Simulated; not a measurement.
An ordered 4-atom cell of CSi on the diamond lattice (R-3m) at its r2SCAN geometry, run at 2 levels of theory. The calculation is spin-unpolarised, and the structure need not be a phase that has been made.

The r2SCAN input:
```yaml
crystal:
  lattice:
    - [1.5415877839, 0.890036122, 5.3212273301]
    - [-1.5415877839, 0.890036122, 5.3212273301]
    - [0.0, -1.780072244, 5.3212273301]
  atoms:
    - { symbol: C, position: [0.4491910689, 0.4491910689, 0.4491910689] }
    - { symbol: Si, position: [0.9254740589, 0.9254740589, 0.9254740589] }
    - { symbol: Si, position: [0.0745259411, 0.0745259411, 0.0745259411] }
    - { symbol: C, position: [0.5508089311, 0.5508089311, 0.5508089311] }
kpoints:
  mp_grid: { grid: [10, 10, 10] }
  band_path:
    path:
      - [0.0, 0.0, 0.0]
      - [0.5, 0.5, 0.5]
      - [0.8146824081, 0.1853175919, 0.5]
      - [0.5, -0.1853175919, 0.1853175919]
      - [0.5, 0.0, 0.0]
      - [0.3426587959, -0.3426587959, 0.0]
      - [0.6573412041, 0.0, 0.3426587959]
      - [0.5, 0.0, 0.5]
      - [0.0, 0.5, 0.5]
    npoints: 1
hamiltonian:
  xc: r2scan
scf:
  occupations: { method: fixed }
  n_extra_bands: 5
output:
  forces: true
  stress: true
  eigenvalues: true
```

Main results, then, where recorded, the levels near the gap in eV from the Fermi energy (columns number the bands from 0), one row a point of the path (Γ, T, H₂, H₀, L, S₀, S₂, F, F):
```
Crystal: 4 atoms, lattice volume = 43.807 Å³
Symmetry: 12 space group operations
Space group: R-3m (ITA 166)
```
```
Basis set: ecut = 500 eV, 1117 PW (Γ), FFT grids on a1−a3, a2−a3, a3
Bands: 13, of which v1, the nominal top of the filled ones, is band 8 counted from 1 (7 counted from 0)
k-points: 116 of 1000
Free energy (F): -1781.139107 eV
Fermi energy:    9.704420 eV
--- Forces (eV/Å), atoms counted from 1 ---
  atom   1  C       0.00000      0.00000      0.00190
  atom   2  Si      0.00000      0.00000      0.00127
  atom   3  Si      0.00000      0.00000    -0.00127
  atom   4  C       0.00000      0.00000    -0.00190
--- Stress (GPa, compression-positive) ---
       -0.006734       0.000000       0.000000
        0.000000      -0.006734       0.000000
        0.000000       0.000000       0.030475
  P = ⅓ Tr σ = 0.0057 GPa (0.057 kbar)
```
```tsv
band_3	band_4	band_5	band_6	band_7	band_8	band_9	band_10
-2.734	-2.734	-0.975	0.000	0.000	3.995	4.017	6.454
-5.099	-2.731	-2.731	-0.064	-0.064	3.998	6.081	6.128
-8.684	-6.318	-5.436	-4.627	-2.258	2.342	3.232	6.926
-8.684	-6.318	-5.436	-4.627	-2.258	2.342	3.232	6.926
-7.097	-5.768	-4.370	-4.101	-2.060	2.416	4.268	4.604
-8.572	-6.457	-5.205	-4.904	-2.312	2.242	3.843	6.167
-8.572	-6.457	-5.205	-4.904	-2.312	2.242	3.843	6.167
-8.695	-5.034	-4.573	-1.547	-1.418	0.687	2.347	4.728
-8.695	-5.034	-4.573	-1.547	-1.418	0.687	2.347	4.728
```

The r2SCAN gap is indirect, 0.69 eV (Γ to F), below the direct gap of 2.10 eV at F.

PBE0. Against the first input these blocks differ (the band path and keys that only write files left aside):
```yaml
kpoints:
  mp_grid: { grid: [6, 6, 6] }
hamiltonian:
  xc: pbe0
```

```
Basis set: ecut = 420 eV, 845 PW (Γ), FFT grids on a1−a3, a2−a3, a3
Bands: 13, of which v1, the nominal top of the filled ones, is band 8 counted from 1 (7 counted from 0)
k-points: 32 of 216
hybrid outer 1: dexx = +9.281e-3 eV, tail = 9.29e-6 eV
hybrid outer 2: dexx = +1.908e-7 eV, tail = 3.61e-9 eV, Δε = 1.15e-3 eV, ΔF = 3.45e-3 eV/Å
Free energy (F): -1774.568976 eV
Fermi energy:    8.863605 eV
--- Forces (eV/Å), atoms counted from 1 ---
  atom   1  C       0.00000      0.00000      0.22081
  atom   2  Si      0.00000      0.00000    -0.10136
  atom   3  Si      0.00000      0.00000      0.10136
  atom   4  C       0.00000      0.00000    -0.22081
--- Stress (GPa, compression-positive) ---
       -1.456999       0.000000       0.000000
        0.000000      -1.456999       0.000000
        0.000000       0.000000      -2.528832
  P = ⅓ Tr σ = -1.8143 GPa (-18.143 kbar)
```
```tsv
band_3	band_4	band_5	band_6	band_7	band_8	band_9	band_10
-2.808	-2.808	-0.965	0.000	0.000	5.403	5.553	8.024
-5.314	-2.802	-2.802	-0.069	-0.069	5.398	7.606	7.697
-9.193	-6.653	-5.713	-4.832	-2.251	3.696	4.549	8.370
-9.193	-6.653	-5.713	-4.832	-2.251	3.696	4.549	8.370
-7.529	-6.017	-4.538	-4.228	-2.148	3.757	5.560	5.943
-9.074	-6.804	-5.505	-5.088	-2.314	3.579	5.200	7.626
-9.074	-6.804	-5.505	-5.088	-2.314	3.579	5.200	7.626
-9.208	-5.231	-4.755	-1.612	-1.374	1.972	3.635	6.105
-9.208	-5.231	-4.755	-1.612	-1.374	1.972	3.635	6.105
```

PBE0 gives an indirect gap of 1.97 eV, from Γ to F; the least direct gap is 3.35 eV at F. The mean pressure at these positions is -1.8 GPa, compression counted positive. (The program warns that its thresholds are loose for a hybrid's stress.)

The hybrids run on coarser meshes, which limits their stresses and small splittings of levels.

Totals of different functionals can't be compared.

Wall-clock times with 4 atoms in the input: PBE band structure, 2.8 s; r2SCAN single point, 4.9 s; PBE relaxation, 9.8 s; r2SCAN relaxation, 11 s; PBE0 single point, 61 s. They ran on 2 threads of Arm Neoverse V2. Launch command: `dft run input.yaml --threads 2 --pin off --max-ram 2211MiB --backend cpu --events-out ev --progress --plain --runs-dir out`. The times give a sense of scale, and aren't a controlled comparison. The hosts were shared, and the program was a development build.
